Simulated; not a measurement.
An input:

```yaml
crystal:
  lattice:
    - [-2.1939508085, 2.1939508085, 2.1939508085]
    - [2.1939508085, -2.1939508085, 2.1939508085]
    - [2.1939508085, 2.1939508085, -2.1939508085]
  atoms:
    - { symbol: Eu, position: [0.0, 0.0, 0.0], spin: 7.02 }
hamiltonian:
  xc: pbe
  pseudopotentials:
    kind: paw
    paw:
      Eu: "pseudopotentials/Eu.paw"
basis:
  ecutwfc: 420
  fft_grid_basis: typed
kpoints:
  mp_grid: { grid: [10, 10, 10], shift: [0, 0, 0] }
magnetization:
  spin_polarized: true
scf:
  occupations: { method: methfessel_paxton, width: 0.2 }
  lower_state_search: "off"
output:
  stress: true
```

and its output:

```
Engine: dft, x86_64-unknown-linux-gnu
Pseudopotentials: kind: paw
Pseudopotential: Eu, paw, valence charge 17, recommended cutoff 420 eV (normal) 
Functional definition: PBE
  parameter kappa = 0.804
  parameter beta = 0.06672455060314922
  exchange = pbe_x(kappa = kappa, mu = beta*pi^2/3)
  correlation = pbe_c(beta = beta)
Crystal: 1 atoms, lattice volume = 42.242 Å³
Basis set: ecut = 420 eV, 791 PW (Γ)
Bands: 17, of which v1, the nominal top of the filled ones, is band 9 counted from 1 (8 counted from 0)
Symmetry: 48 space group operations
Space group: Im-3m (ITA 229), of the structure as read, at distance tolerance 3.5e-5 Å
Magnetic group: BNS 229.140 (UNI 1642), of the structure as read, at distance tolerance 3.5e-5 Å
k-points: 47 of 1000
Non-local potential: Eu, projectors of the file, l = 0: 3, l = 1: 2, l = 2: 2, l = 3: 3
PAW form: soft (Blöchl's): semilocal exchange-correlation on the pseudo side does not see the compensation charge
PAW one-centre angular grid: Eu, 590 points (default); XC on 64 Gauss nodes
Initial density: superposition of atomic densities (chi_scale 0.1, normalization cell)
Starting moments: Σ|m| = 7.02 μB on 1 of 1 site
Initial wavefunctions: pseudopotential atomic-orbital guess
Functional: x = pbe(κ = 0.804, μ = 0.2195149727645171), c = pbe(β = 0.06672455060314922)
SCF iter   1: F=—  HF=-8764.541565 eV  |F-HF|=—  |Δ(HF+E_count)|=         —  Δρ=3.14e-1 (↑3.14e-1 ↓2.36e-1)  dr2=2.42e0  dr2_m=2.93e1  M=8.016 μB ∫|m|=8.016 μB  β_m=1.00  ethr=3.10e-3  ⟨swp⟩=4.9  Hψ=6921  notcnv=0
spin=Collinear: Kerker preconditioning applied to the charge; magnetization (m = ρ↑ − ρ↓) channel mixes plain (no charge-response kernel on spin).
SCF iter   2: F=—  HF=-8758.602617 eV  |F-HF|=—  |Δ(HF+E_count)|=    5.94e0  S|Δr|=    0.00e0  Δρ=4.67e-2 (↑4.67e-2 ↓2.04e-2)  dr2=3.38e-1  dr2_m=4.11e-1  M=7.734 μB ∫|m|=7.734 μB  β_m=1.00  ethr=3.10e-3  ⟨swp⟩=3.0  Hψ=4718  notcnv=0  defer=73
SCF iter   3: F=—  HF=-8759.855303 eV  |F-HF|=—  |Δ(HF+E_count)|=    1.25e0  S|Δr|=    0.00e0  Δρ=7.69e-3 (↑7.69e-3 ↓3.17e-3)  dr2=2.00e-2  dr2_m=5.33e-3  M=7.559 μB ∫|m|=7.559 μB  β_m=0.30  ethr=1.99e-3  ⟨swp⟩=3.5  Hψ=3312  notcnv=0  defer=77
SCF iter   4: F=—  HF=-8763.635956 eV  |F-HF|=—  |Δ(HF+E_count)|=    3.78e0  S|Δr|=    0.00e0  Δρ=1.03e-2 (↑1.03e-2 ↓7.40e-3)  dr2=9.52e-2  dr2_m=8.21e-3  M=7.522 μB ∫|m|=7.522 μB  β_m=0.30  ethr=1.18e-4  ⟨swp⟩=3.0  Hψ=3352  notcnv=0  defer=77
SCF iter   5: F=—  HF=-8765.082626 eV  |F-HF|=—  |Δ(HF+E_count)|=    1.45e0  S|Δr|=    0.00e0  Δρ=7.02e-3 (↑6.50e-3 ↓7.02e-3)  dr2=8.92e-4  dr2_m=1.66e-2  M=7.511 μB ∫|m|=7.511 μB  β_m=0.30  ethr=1.18e-4  ⟨swp⟩=2.3  Hψ=3451  notcnv=0  defer=77
SCF iter   6: F=—  HF=-8765.781250 eV  |F-HF|=—  |Δ(HF+E_count)|=   6.99e-1  S|Δr|=    0.00e0  Δρ=7.40e-3 (↑7.40e-3 ↓6.94e-3)  dr2=8.71e-4  dr2_m=1.90e-2  M=7.472 μB ∫|m|=7.472 μB  β_m=0.30  ethr=5.25e-6  ⟨swp⟩=2.5  Hψ=2960  notcnv=0  defer=76
SCF iter   7: F=—  HF=-8766.166790 eV  |F-HF|=—  |Δ(HF+E_count)|=   3.86e-1  S|Δr|=    0.00e0  Δρ=6.14e-3 (↑6.13e-3 ↓6.14e-3)  dr2=1.36e-4  dr2_m=1.45e-2  M=7.438 μB ∫|m|=7.438 μB  β_m=0.30  ethr=5.13e-6  ⟨swp⟩=2.6  Hψ=2679  notcnv=0  defer=74
SCF iter   8: F=—  HF=-8766.317797 eV  |F-HF|=—  |Δ(HF+E_count)|=   1.51e-1  S|Δr|=    0.00e0  Δρ=4.57e-3 (↑3.57e-3 ↓4.57e-3)  dr2=7.53e-4  dr2_m=6.27e-3  M=7.460 μB ∫|m|=7.460 μB  β_m=1.00  ethr=7.99e-7  ⟨swp⟩=3.0  Hψ=3211  notcnv=0  defer=76
SCF iter   9: F=—  HF=-8766.405418 eV  |F-HF|=—  |Δ(HF+E_count)|=   8.76e-2  S|Δr|=    0.00e0  Δρ=1.50e-3 (↑1.50e-3 ↓8.83e-4)  dr2=1.62e-3  dr2_m=1.53e-4  M=7.465 μB ∫|m|=7.465 μB  β_m=1.00  ethr=7.99e-7  ⟨swp⟩=3.0  Hψ=3308  notcnv=0  defer=76
SCF iter  10: F=—  HF=-8766.437474 eV  |F-HF|=—  |Δ(HF+E_count)|=   3.21e-2  S|Δr|=    0.00e0  Δρ=2.68e-3 (↑2.68e-3 ↓3.96e-4)  dr2=1.92e-3  dr2_m=8.96e-4  M=7.450 μB ∫|m|=7.450 μB  β_m=0.30  ethr=7.99e-7  ⟨swp⟩=2.1  Hψ=2857  notcnv=0  defer=73
SCF iter  11: F=—  HF=-8766.451689 eV  |F-HF|=—  |Δ(HF+E_count)|=   1.42e-2  S|Δr|=    0.00e0  Δρ=1.42e-3 (↑1.42e-3 ↓5.04e-4)  dr2=1.11e-3  dr2_m=1.24e-4  M=7.453 μB ∫|m|=7.453 μB  β_m=1.00  ethr=7.99e-7  ⟨swp⟩=2.2  Hψ=2533  notcnv=0  defer=73
SCF iter  12: F=—  HF=-8766.458947 eV  |F-HF|=—  |Δ(HF+E_count)|=   7.26e-3  S|Δr|=    0.00e0  Δρ=3.05e-3 (↑3.05e-3 ↓1.81e-4)  dr2=3.12e-3  dr2_m=9.80e-4  M=7.441 μB ∫|m|=7.441 μB  β_m=0.30  ethr=7.99e-7  ⟨swp⟩=2.1  Hψ=2902  notcnv=0  defer=72
SCF iter  13: F=—  HF=-8766.462074 eV  |F-HF|=—  |Δ(HF+E_count)|=   3.13e-3  S|Δr|=    0.00e0  Δρ=3.53e-4 (↑3.53e-4 ↓1.68e-4)  dr2=4.30e-5  dr2_m=1.71e-5  M=7.450 μB ∫|m|=7.450 μB  β_m=1.00  ethr=7.99e-7  ⟨swp⟩=2.0  Hψ=2366  notcnv=0  defer=71
SCF iter  14: F=—  HF=-8766.463802 eV  |F-HF|=—  |Δ(HF+E_count)|=   1.73e-3  S|Δr|=    0.00e0  Δρ=1.66e-4 (↑1.66e-4 ↓9.62e-5)  dr2=2.71e-6  dr2_m=6.34e-6  M=7.450 μB ∫|m|=7.450 μB  β_m=0.30  ethr=2.53e-7  ⟨swp⟩=2.1  Hψ=2105  notcnv=0  defer=75
SCF iter  15: F=—  HF=-8766.464687 eV  |F-HF|=—  |Δ(HF+E_count)|=   8.84e-4  S|Δr|=    0.00e0  Δρ=1.08e-4 (↑7.83e-5 ↓1.08e-4)  dr2=6.78e-6  dr2_m=1.34e-6  M=7.450 μB ∫|m|=7.450 μB  β_m=0.30  ethr=1.60e-8  ⟨swp⟩=2.5  Hψ=2549  notcnv=0  defer=75
Mixer restart at iter 15: flushing history
spin-set hold released at iteration 15 (settled: charge residual and site-moment steps within their bounds): the magnetisation degrees of freedom join the quasi-Newton model from the next iteration; the mixer history was flushed
SCF iter  16: F=—  HF=-8766.465126 eV  |F-HF|=—  |Δ(HF+E_count)|=   4.39e-4  S|Δr|=    0.00e0  Δρ=1.93e-4 (↑1.93e-4 ↓1.07e-4)  dr2=3.18e-6  dr2_m=8.56e-6  M=7.449 μB ∫|m|=7.449 μB  β_m=0.55  ethr=1.60e-8  ⟨swp⟩=2.0  Hψ=2321  notcnv=0  defer=75
SCF iter  17: F=—  HF=-8766.465594 eV  |F-HF|=—  |Δ(HF+E_count)|=   4.68e-4  S|Δr|=    0.00e0  Δρ=7.21e-4 (↑7.21e-4 ↓7.48e-5)  dr2=2.05e-4  dr2_m=4.30e-5  M=7.449 μB ∫|m|=7.449 μB  β_m=0.41  ethr=1.60e-8  ⟨swp⟩=3.2  Hψ=2961  notcnv=0  defer=75
SCF iter  18: F=—  HF=-8766.465574 eV  |F-HF|=—  |Δ(HF+E_count)|=   1.98e-5  S|Δr|=    0.00e0  Δρ=8.64e-5 (↑8.64e-5 ↓5.40e-5)  dr2=4.77e-7  dr2_m=1.89e-6  M=7.449 μB ∫|m|=7.449 μB  β_m=0.57  ethr=1.60e-8  ⟨swp⟩=2.5  Hψ=2730  notcnv=0  defer=75
SCF iter  19: F=—  HF=-8766.465575 eV  |F-HF|=—  |Δ(HF+E_count)|=   6.55e-7  S|Δr|=    0.00e0  Δρ=1.06e-4 (↑1.06e-4 ↓1.89e-5)  dr2=2.85e-6  dr2_m=1.46e-6  M=7.449 μB ∫|m|=7.449 μB  β_m=0.78  ethr=2.81e-9  ⟨swp⟩=2.0  Hψ=2269  notcnv=0  defer=75
SCF iter  20: F=—  HF=-8766.465575 eV  |F-HF|=—  |Δ(HF+E_count)|=   1.92e-7  S|Δr|=    0.00e0  Δρ=4.02e-5 (↑4.02e-5 ↓2.76e-6)  dr2=5.18e-7  dr2_m=1.65e-7  M=7.449 μB ∫|m|=7.449 μB  β_m=0.71  ethr=2.81e-9  ⟨swp⟩=2.2  Hψ=2167  notcnv=0  defer=75
SCF iter  21: F=-8766.465575 eV  HF=-8766.465575 eV  |F-HF|=8.16e-8  |Δ(HF+E_count)|=   3.67e-8  S|Δr|=    0.00e0  Δρ=1.60e-5 (↑1.60e-5 ↓1.26e-6)  dr2=8.78e-8  dr2_m=2.47e-8  M=7.449 μB ∫|m|=7.449 μB  ethr=5.88e-10  ⟨swp⟩=2.6  Hψ=4594  notcnv=0
SCF 1 converged in 21 iterations: F = -8766.465575 eV  dr2 = 8.78e-8
this state was not tested for a lower state beside it, because cold or Methfessel-Paxton smearing, or corrected tetrahedra, fill the levels in a way that the test cannot read (fill_not_monotonic; see scf.lower_state_search)
SCF converged after 21 iterations
Magnetization: 7.4489 μB (12.2244 up, 4.7756 down)
Absolute magnetization: 7.4489 μB (∫|ρ↑−ρ↓|, with the PAW one-centre terms)
Spin contamination: 0.0040 ħ² per cell (⟨S²⟩ above its minimum at these occupations)
Per-site moments (μB) at R_I (Å): [(7.115983165504208, 1.5675141362218867)]
Free energy (F): -8766.465575 eV
Harris-Foulkes:  -8766.465575 eV  (|F-HF|=8.16e-8)
Internal energy: -8766.519642 eV  (E = F + TS)
E sigma→0 (E₀):  -8766.479091 eV
Entropy (-TS):   0.054068 eV (54.068 meV/atom)
Fermi energy:    9.089151 eV
--- Per-component energies (eV) ---
  E_band       = -44.623293
  E_kinetic    = 350.173898
  E_local      = -2157.076739  (includes V_loc(G=0)·N_el)
  E_nonlocal   = 475.037215
  E_hartree    = 856.219305
  E_xc         = -176.356305
  E_vxc        = -201.703670  (∫ρ·V_xc dr)
  E_paw        = -6388.787682  (= ΣΔE_a)
  E_vpaw       = -223.475917  (= ΣTr[D̂ρ^β])
  E_aug_tail   = -0.000000  (compensation charges beyond the density's cutoff)
  E_ewald      = -1725.729333
  E_smearing   = 0.054068  (= −TS)
  E_closure    = 0.000000  (closes the sum)
  Σ components = -8766.465575   (vs F -8766.465575, Δ=0.00e0)
--- Stress (GPa, compression-positive) ---
       -0.019442       0.000000      -0.000000
        0.000000      -0.019442      -0.000000
        0.000000      -0.000000      -0.019442
  P = ⅓ Tr σ = -0.0194 GPa (-0.194 kbar)
```

Launched by

```sh
dft run input.yaml --threads 1 --pin off --max-ram 3584MiB --backend cpu --events-out ev --progress --plain --runs-dir out
```

On 1 thread of Intel(R) Xeon(R) Platinum 8259CL CPU @ 2.50GHz (Skylake/Cascade Lake) (shared host) this took about 10 s of wall time and 10 s of CPU time.

The f occupation was not exhaustively searched.
